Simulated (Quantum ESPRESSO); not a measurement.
Something may be wrong with this Quantum ESPRESSO 7.5 calculation of NdO.

Contents of pw.in:

```
&CONTROL
  calculation = 'scf'
  prefix = 'pwscf'
  outdir = './tmp'
  pseudo_dir = './pseudo'
  tprnfor = .true.
  disk_io = 'nowf'
/
&SYSTEM
  ibrav = 0
  nat = 2
  ntyp = 2
  ecutwfc = 55
  ecutrho = 440
  nbnd = 19
  occupations = 'fixed'
  nspin = 2
  starting_magnetization(1) = 0.2143
  starting_magnetization(2) = 0
  tot_magnetization = 4
  nosym = .true.
/
&ELECTRONS
  conv_thr = 5d-07
  electron_maxstep = 50
  mixing_beta = 0.3
  mixing_ndim = 12
/
ATOMIC_SPECIES
Nd   144.2420 Nd.paw.z_14.atompaw.wentzcovitch.v1.2.upf
O     15.9990 O.pbe-n-kjpaw_psl.0.1.UPF
CELL_PARAMETERS angstrom
   0.0000000000    2.6036822800    2.6036822800
   2.6036822800    0.0000000000    2.6036822800
   2.6036822800    2.6036822800    0.0000000000
ATOMIC_POSITIONS crystal
Nd     0.0000000000    0.0000000000    0.0000000000
O      0.2500000000    0.2500000000    0.2500000000
K_POINTS automatic
4 4 4 0 0 0
HUBBARD {ortho-atomic}
U Nd-4f 4.0
```

Potentials or basis: SSSP 1.3 efficiency PBE.

Command:

```console
$ OMP_NUM_THREADS=1 pw.x -in pw.in > pw.out
```

pw.out:

```text
This program is part of the open-source Quantum ESPRESSO suite
     for quantum simulation of materials; please cite
         "P. Giannozzi et al., J. Phys.:Condens. Matter 21 395502 (2009);
         "P. Giannozzi et al., J. Phys.:Condens. Matter 29 465901 (2017);
         "P. Giannozzi et al., J. Chem. Phys. 152 154105 (2020);
     in publications or presentations arising from this work. More details at

     file Nd.paw.z_14.atompaw.wentzcovitch.v1.2.upf: wavefunction(s)  6S 0P 5D 0D 0F renormalized
     file O.pbe-n-kjpaw_psl.0.1.UPF: wavefunction(s)  2P renormalized

     G-vector sticks info
     --------------------
     sticks:   dense  smooth     PW     G-vecs:    dense   smooth      PW
     Sum        1483     745    223                37117    13323    2229

     Using Slab Decomposition

     bravais-lattice index     =            0
     lattice parameter (alat)  =       6.9583  a.u.
     unit-cell volume          =     238.2268 (a.u.)^3
     number of atoms/cell      =            2
     number of atomic types    =            2
     number of electrons       =        20.00 (up:  12.00, down:   8.00)
[... 195 lines left out ...]
       0.468  0.002  0.188 -0.018  0.215  0.679 -0.488
      -0.172 -0.030  0.483  0.077  0.122  0.459  0.711
     occupation matrix ns (before diag.):
       0.344  0.016  0.025 -0.240 -0.100  0.033  0.092
       0.016  0.457  0.100 -0.112 -0.027 -0.188 -0.100
       0.025  0.100  0.348 -0.074 -0.030  0.227 -0.180
      -0.240 -0.112 -0.074  0.553 -0.055 -0.012 -0.052
      -0.100 -0.027 -0.030 -0.055  0.652  0.013 -0.030
[... 7 lines left out ...]
      -0.396  0.281 -0.736  0.133  0.345 -0.294 -0.005
      -0.751 -0.209  0.239  0.375  0.048  0.439  0.001
       0.327 -0.614 -0.523  0.388 -0.185  0.240 -0.023
       0.002 -0.000 -0.022  0.011 -0.029  0.005  0.999
       0.076  0.649 -0.114  0.360 -0.602  0.260 -0.025
       0.384  0.281  0.056  0.209  0.684  0.509  0.015
     occupation matrix ns (before diag.):
       0.007  0.000 -0.000  0.000  0.000 -0.000 -0.000
       0.000  0.007 -0.000 -0.000 -0.000 -0.000  0.000
      -0.000 -0.000  0.007  0.000  0.000  0.000  0.000
       0.000 -0.000  0.000  0.007 -0.000  0.000  0.000
       0.000 -0.000  0.000 -0.000  0.020 -0.000  0.000
      -0.000 -0.000  0.000  0.000 -0.000  0.007 -0.000
      -0.000  0.000  0.000  0.000  0.000 -0.000  0.007

     Number of occupied Hubbard levels =    3.7477

     total energy              =    -578.92608154 Ry
     estimated scf accuracy    <       0.77528483 Ry

     total magnetization       =     4.00 Bohr mag/cell
     absolute magnetization    =     4.08 Bohr mag/cell
[... 378 lines left out ...]
     total magnetization       =     4.00 Bohr mag/cell
     absolute magnetization    =     4.08 Bohr mag/cell

     iteration # 40     ecut=    55.00 Ry     beta= 0.30
     Davidson diagonalization with overlap
```

Q: What happened, and what is wrong with the input?

A: The run was cut off at its time limit. The input holds a flaw that was put in on purpose: fixed occupations where they may not fit (smearing = fixed; width = left out).

Cost: the PBE+U single point behind this (2 atoms in its input) was stopped at its time limit after 3.3 min of wall time on one thread of Arm Neoverse V2. The host was shared with other jobs, which can slow a run.
